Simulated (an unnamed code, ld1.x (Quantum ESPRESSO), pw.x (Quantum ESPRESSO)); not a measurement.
**Equation-of-state test of one TM potential (rubidium)**

rubidium, norm-conserving Troullier–Martins (Kleinman–Bylander form), made with ld1.x (Quantum ESPRESSO) 7.5 (LDA (PW92), scalar-relativistic). Core [Kr], reference 5s1 5p0. Waves: 5s (bound): rc 4.20 bohr; 5p (bound, empty): rc 3.45 bohr; 4d channel at -0.15 Ry: rc 3.40 bohr. Local part: the d channel. Core correction: a·sin(br)/r model core inside 2.60 bohr.

Atomic tests: cutoffs needed: 6 Ry and 6 Ry (the cutoffs (Ry, on a coarse ladder) from which the occupation-weighted sum of valence levels, in a spherical-Bessel basis at the reference potential, stays within 10 and 1 mRy of its value at 400 Ry); ghost test: ghost state, extra bound levels that the all-electron valence spectrum of the same l lacks: s at -13.8 eV; a true bound ghost makes a file unfit for plane-wave use (spherical-Bessel basis up to 400 Ry, 20 bohr box); largest excitation error: +17 meV (all-electron minus pseudo) for 5s0 5p1, out of 2 test configurations.

Crystal test: fcc Rb in pw.x 7.5, no spin, 9³ k-points, Fermi–Dirac smearing 0.01 Ry, cutoffs 50/200 Ry. The reference is all-electron LAPW (unnamed code) with the same functional, mesh and smearing; V0 and B0 come from Birch–Murnaghan fits to the pressures at five volumes. Errors are pseudo minus all-electron; Δ is the rms difference of the E(V) curves that follow from these fits, minima aligned, over ±6 % about the mean V0. Mesh and smearing are coarse, so the numbers serve the comparison and aren't converged zero-temperature values; the lattice is a test structure that the element need not adopt.

```tsv
V (Å³/atom)	P all-electron (GPa)	P pseudo (GPa)
74.322	0.18	-0.36
76.278	0.08	-0.35
78.234	-0.01	-0.34
80.190	-0.09	-0.33
82.146	-0.16	-0.33
```

All-electron: a0 = 6.782 Å (V0 = 77.97 Å³/atom), B0 = 3.5 GPa.

Pseudopotential: mean pressure error (GPa): -0.34. The pressure does not cross zero within the volumes sampled, so no fit is given. This is a poor potential for the solid. The pseudo pressure rises with volume over the whole range, a mechanical instability. Note: ghost state, extra bound levels that the all-electron valence spectrum of the same l lacks: s at -13.8 eV. A true bound ghost makes a file unfit for plane-wave use. The logarithmic derivative shows an extra or strongly shifted pseudo pole above the reference energy (p near 0.01 Ry).

At the middle volume, how do free energy and pressure move when the wave cutoff is lowered (ecutrho kept at four times it)?

```
cutoff (Ry)  shift of F (meV/atom)  shift of P (GPa)
         22                   +2.4             -0.03
         30                   +0.1             -0.00
         40                   +0.0             +0.00
```

Input at the middle volume:

```
&control
  calculation='scf', prefix='x', pseudo_dir='./', outdir='./tmp', tstress=.true., disk_io='none'
/
&system
  ibrav=0, nat=1, ntyp=1, ecutwfc=50, ecutrho=200, nbnd=7,
  occupations='smearing', smearing='fd', degauss=0.01
/
&electrons
  conv_thr=1e-09, mixing_beta=0.4, electron_maxstep=70
/
ATOMIC_SPECIES
Rb 1.0 Rb.UPF
CELL_PARAMETERS angstrom
  0.00000000 3.39459927 3.39459927
  3.39459927 0.00000000 3.39459927
  3.39459927 3.39459927 0.00000000
ATOMIC_POSITIONS crystal
Rb 0.0000 0.0000 0.0000
K_POINTS automatic
9 9 9 0 0 0
```

```bash
pw.x < Rb.scf.in > Rb.scf.out
```

Lines of the output:

```
Message from routine setup:
     using ibrav=0 with symmetry is DISCOURAGED, use correct ibrav instead
     lattice parameter (alat)  =       9.0720  a.u.
     unit-cell volume          =     527.9492 (a.u.)^3
     number of electrons       =         1.00
     number of Kohn-Sham states=            7
     kinetic-energy cutoff     =      50.0000  Ry
     charge density cutoff     =     200.0000  Ry
     scf convergence threshold =      1.0E-09
     Exchange-correlation= PW
     number of k points=    35  Fermi-Dirac smearing, width (Ry)=  0.0100
     iteration #  1     ecut=    50.00 Ry     beta= 0.40
     total energy              =      -2.86978880 Ry
     estimated scf accuracy    <       0.63774164 Ry
     iteration #  2     ecut=    50.00 Ry     beta= 0.40
     total energy              =      -2.72660064 Ry
     estimated scf accuracy    <       0.20777578 Ry
     iteration #  3     ecut=    50.00 Ry     beta= 0.40
     total energy              =      -2.72629035 Ry
     estimated scf accuracy    <       0.42793372 Ry
     iteration #  4     ecut=    50.00 Ry     beta= 0.40
     total energy              =      -2.77823138 Ry
     estimated scf accuracy    <       0.00003361 Ry
     iteration #  5     ecut=    50.00 Ry     beta= 0.40
     c_bands:  1 eigenvalues not converged
     c_bands:  1 eigenvalues not converged
     c_bands:  1 eigenvalues not converged
     c_bands:  1 eigenvalues not converged
     c_bands:  2 eigenvalues not converged
     c_bands:  2 eigenvalues not converged
     c_bands:  1 eigenvalues not converged
     c_bands:  1 eigenvalues not converged
     [... 4 repeated lines left out ...]
     total energy              =      -2.77802863 Ry
     estimated scf accuracy    <       0.00061171 Ry
     iteration #  6     ecut=    50.00 Ry     beta= 0.40
     total energy              =      -2.77799650 Ry
     estimated scf accuracy    <       0.00201934 Ry
     iteration #  7     ecut=    50.00 Ry     beta= 0.40
     total energy              =      -2.77830075 Ry
     estimated scf accuracy    <       0.00000093 Ry
     iteration #  8     ecut=    50.00 Ry     beta= 0.40
     total energy              =      -2.77830109 Ry
     estimated scf accuracy    <       0.00000128 Ry
     iteration #  9     ecut=    50.00 Ry     beta= 0.40
     total energy              =      -2.77829709 Ry
     estimated scf accuracy    <       0.00003686 Ry
     iteration # 10     ecut=    50.00 Ry     beta= 0.40
     total energy              =      -2.77830073 Ry
     estimated scf accuracy    <       0.00000068 Ry
     iteration # 11     ecut=    50.00 Ry     beta= 0.40
     total energy              =      -2.77830088 Ry
     estimated scf accuracy    <       0.00000004 Ry
     iteration # 12     ecut=    50.00 Ry     beta= 0.40
     total energy              =      -2.77830088 Ry
     estimated scf accuracy    <          2.4E-09 Ry
     iteration # 13     ecut=    50.00 Ry     beta= 0.40
     the Fermi energy is    -1.9539 ev
!    total energy              =      -2.77830088 Ry
     estimated scf accuracy    <          8.2E-11 Ry
     smearing contrib. (-TS)   =      -0.01057700 Ry
     The total energy is F=E-TS. E is the sum of the following terms:
     one-electron contribution =       0.15778944 Ry
     hartree contribution      =       0.29739254 Ry
     xc contribution           =      -2.86554343 Ry
     ewald contribution        =      -0.35736244 Ry
     convergence has been achieved in  13 iterations
          total   stress  (Ry/bohr**3)                   (kbar)     P=       -3.42
     Message from routine punch:
     Nothing written, as per user request (disk_io='none')
```

The run at the middle volume (35 k-points, 13 iterations) took about 22 s on one core of a shared host (Neoverse-V1, 32 threads, 247 GiB, load 13).
